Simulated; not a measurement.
CaSe: experiment and calculation

**Experimental background.**

A printed reference work (data compilation) reports, for a bulk crystal of CaSe: lattice constant a 5.91 Å.

How close the calculation comes is told at the end.

Computed with DFT PBE, scalar-relativistic, plane waves, PAW.

Settings: cutoff 420 eV, Γ-centred mesh 8×8×8 on the computed 2-atom cell, Gaussian smearing of 0.02 eV; no spin polarisation.

Relaxed structure:

```
CELL_PARAMETERS angstrom
0.00000 2.97869 2.97869
2.97869 0.00000 2.97869
2.97869 2.97869 0.00000
ATOMIC_POSITIONS crystal
Ca 0.50000 0.50000 0.50000
Se 0.00000 0.00000 0.00000
```

| Property | Result |
| --- | --- |
| Space group | Fm-3m (No. 225) |
| Volume per atom | 26.43 Å³ |
| Formation energy from the elements' standard states (uncorrected) | -2.031 eV/atom |
| Kohn–Sham band gap | 2.08 eV |
| Orbital (Löwdin) character of the top 1 eV of the valence band | Se 4p 94 %, unprojected 5 % |
| Bulk modulus | 48 GPa |
| Its pressure derivative | 4.1 |
| Bader charge by site (e) | Ca (1 in the cell) 1.45, Se (1 in the cell) -1.45 |

A measured lattice constant a of CaSe is 5.91 Å (a printed reference work (data compilation)); the calculated 5.957 Å exceeds it by 0.8 %. The calculation is for 0 K without zero-point motion.

It comes from a database structure that was distorted and then relaxed. Kohn–Sham gaps at this level usually fall short of measured ones.

Wall-clock times with 2 atoms in the input, where recorded: PBE cell relaxation, 11 s; PBE single point, 32 s. They ran on one thread of Intel Xeon at 2.5 GHz (Skylake/Cascade Lake). Launch command: `dft run input.yaml --threads 1 --pin off --max-ram 2560MiB --backend cpu --events-out ev --progress --plain --runs-dir out`. This isn't a like-for-like benchmark. The hosts were shared with other jobs. The program was a development build.
